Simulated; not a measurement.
Input, command and steps of a relaxation.

```yaml
crystal:
  lattice:
    - [4.9644368131, 0.0, 0.0]
    - [0.0, 4.9644368131, 0.0]
    - [0.0, 0.0, 4.9644368131]
  atoms:
    - { symbol: Cr, position: [0.0, 0.5, 0.25] }
    - { symbol: Cr, position: [0.0, 0.5, 0.75] }
    - { symbol: Cr, position: [0.25, 0.0, 0.5] }
    - { symbol: Cr, position: [0.75, 0.0, 0.5] }
    - { symbol: Cr, position: [0.5, 0.75, 0.0] }
    - { symbol: Cr, position: [0.5, 0.25, 0.0] }
    - { symbol: Cd, position: [0.0, 0.0, 0.0] }
    - { symbol: Cd, position: [0.5, 0.5, 0.5] }
basis:
  ecutwfc: 420
kpoints:
  mp_grid: { grid: [4, 4, 4] }
hamiltonian:
  xc: pbe
scf:
  occupations: { method: gaussian, width: 0.1 }
  lower_state_search: "off"
output:
  forces: true
  stress: true
  eigenvalues: true
relax:
  adjacent_minimum: "off"
  f_tol: 0.04
  max_steps: 70
  cell: { stress_tol: 0.4 }
```

```bash
dft run input.yaml --threads 1 --pin off --max-ram 2560MiB --backend cpu --events-out ev --progress --plain --runs-dir out
```

The calculation used an electronic-structure code, DFT PBE, scalar-relativistic, plane waves, PAW.

Of 5 frames 5 are shown, positions in Å and forces in eV/Å; the SCF threshold varies from step to step. Steps run on the plane waves of an earlier cell, with a Pulay correction in the pressure. The basis is chosen afresh for the last frame, the zero of the energies, and at times for earlier ones too; energy and pressure step there, also at an unchanged geometry. Spin polarisation was left out; whether the Cr atoms would carry moments isn't shown by this run.

```xyz
8
Lattice="4.9644 0.0000 0.0000 0.0000 4.9644 0.0000 0.0000 0.0000 4.9644" Properties=species:S:1:pos:R:3:forces:R:3 pbc="T T T" step=1 free_energy_over_end_meV_per_atom=102.69 pressure_GPa=-16.98
Cr    0.0000    2.4822    1.2411    0.0000    0.0000    0.0000
Cr    0.0000    2.4822    3.7233    0.0000    0.0000    0.0000
Cr    1.2411    0.0000    2.4822    0.0000    0.0000    0.0000
Cr    3.7233    0.0000    2.4822    0.0000    0.0000    0.0000
Cr    2.4822    3.7233    0.0000    0.0000    0.0000    0.0000
Cr    2.4822    1.2411    0.0000    0.0000    0.0000    0.0000
Cd    0.0000    0.0000    0.0000    0.0000    0.0000    0.0000
Cd    2.4822    2.4822    2.4822    0.0000    0.0000    0.0000
8
Lattice="4.7224 0.0000 0.0000 0.0000 4.7224 0.0000 0.0000 0.0000 4.7224" Properties=species:S:1:pos:R:3:forces:R:3 pbc="T T T" step=2 free_energy_over_end_meV_per_atom=6.19 pressure_GPa=5.89
Cr    0.0000    2.3612    1.1806    0.0000    0.0000    0.0000
Cr    0.0000    2.3612    3.5418    0.0000    0.0000    0.0000
Cr    1.1806    0.0000    2.3612    0.0000    0.0000    0.0000
Cr    3.5418    0.0000    2.3612    0.0000    0.0000    0.0000
Cr    2.3612    3.5418    0.0000    0.0000    0.0000    0.0000
Cr    2.3612    1.1806    0.0000    0.0000    0.0000    0.0000
Cd    0.0000    0.0000    0.0000    0.0000    0.0000    0.0000
Cd    2.3612    2.3612    2.3612    0.0000    0.0000    0.0000
8
Lattice="4.7802 0.0000 0.0000 0.0000 4.7802 0.0000 0.0000 0.0000 4.7802" Properties=species:S:1:pos:R:3:forces:R:3 pbc="T T T" step=3 free_energy_over_end_meV_per_atom=-0.32 pressure_GPa=-1.27
Cr    0.0000    2.3901    1.1951    0.0000    0.0000    0.0000
Cr    0.0000    2.3901    3.5852    0.0000    0.0000    0.0000
Cr    1.1951    0.0000    2.3901    0.0000    0.0000    0.0000
Cr    3.5852    0.0000    2.3901    0.0000    0.0000    0.0000
Cr    2.3901    3.5852    0.0000    0.0000    0.0000    0.0000
Cr    2.3901    1.1951    0.0000    0.0000    0.0000    0.0000
Cd    0.0000    0.0000    0.0000    0.0000    0.0000    0.0000
Cd    2.3901    2.3901    2.3901    0.0000    0.0000    0.0000
8
Lattice="4.7698 0.0000 0.0000 0.0000 4.7698 0.0000 0.0000 0.0000 4.7698" Properties=species:S:1:pos:R:3:forces:R:3 pbc="T T T" step=4 free_energy_over_end_meV_per_atom=-0.73 pressure_GPa=-0.07
Cr    0.0000    2.3849    1.1924    0.0000    0.0000    0.0000
Cr    0.0000    2.3849    3.5773    0.0000    0.0000    0.0000
Cr    1.1924    0.0000    2.3849    0.0000    0.0000    0.0000
Cr    3.5773    0.0000    2.3849    0.0000    0.0000    0.0000
Cr    2.3849    3.5773    0.0000    0.0000    0.0000    0.0000
Cr    2.3849    1.1924    0.0000    0.0000    0.0000    0.0000
Cd    0.0000    0.0000    0.0000    0.0000    0.0000    0.0000
Cd    2.3849    2.3849    2.3849    0.0000    0.0000    0.0000
8
Lattice="4.7698 0.0000 0.0000 0.0000 4.7698 0.0000 0.0000 0.0000 4.7698" Properties=species:S:1:pos:R:3:forces:R:3 pbc="T T T" step=5 free_energy_over_end_meV_per_atom=0.00 pressure_GPa=-0.03
Cr    0.0000    2.3849    1.1924    0.0000    0.0000    0.0000
Cr    0.0000    2.3849    3.5773    0.0000    0.0000    0.0000
Cr    1.1924    0.0000    2.3849    0.0000    0.0000    0.0000
Cr    3.5773    0.0000    2.3849    0.0000    0.0000    0.0000
Cr    2.3849    3.5773    0.0000    0.0000    0.0000    0.0000
Cr    2.3849    1.1924    0.0000    0.0000    0.0000    0.0000
Cd    0.0000    0.0000    0.0000    0.0000    0.0000    0.0000
Cd    2.3849    2.3849    2.3849    0.0000    0.0000    0.0000
```

The start puts this composition into another compound's structure type, which needn't suit it. At the end the space group is Pm-3n (tolerance 0.05 Å).

The run took 32 s on 1 thread of Arm Neoverse V2, with other jobs on the host, peak memory 0.42 GiB.

The k mesh is coarse.